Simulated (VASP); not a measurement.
GaF:

```
Ga F
1.0
     0.00000    2.57696    2.57696
     2.57696    0.00000    2.57696
     2.57696    2.57696    0.00000
Ga F
1 1
Direct
  0.25000 0.25000 0.25000
  0.00000 0.00000 0.00000
```

The cell was built by a generator and needn't be a form met in nature.

Base run:

```yaml
Program: VASP 6.6.1
Functional: PBE
Potentials_or_basis: VASP PAW PBE potentials, release 64 (Ga_d, F)
Cutoff: 520 eV
k_mesh: 9 × 9 × 9
Occupations: fermi-dirac, width 0.05 eV
Spin: no spin polarisation
```

Its results: band gap on the k mesh 1.01 eV, direct.

Q: The run is repeated on the same cell with these changes: functional from PBE to PBEsol; further incar settings from ALGO = Normal; EDIFF = 1e-06 to ALGO = Normal; EDIFF = 1e-06; NBANDS = 17. What comes out?

A: Band gap on the k mesh 0.92 eV, direct.

Caveats: the mesh misses the band edges, which the band path finds closer together.

Wall-clock times with 2 atoms in the input: PBE band structure, 16 s; PBEsol band structure, 33 s. They ran on one MPI rank of Intel Xeon 6975P-C (Granite Rapids). This isn't a like-for-like benchmark. The hosts were shared with other jobs, which can slow a run.
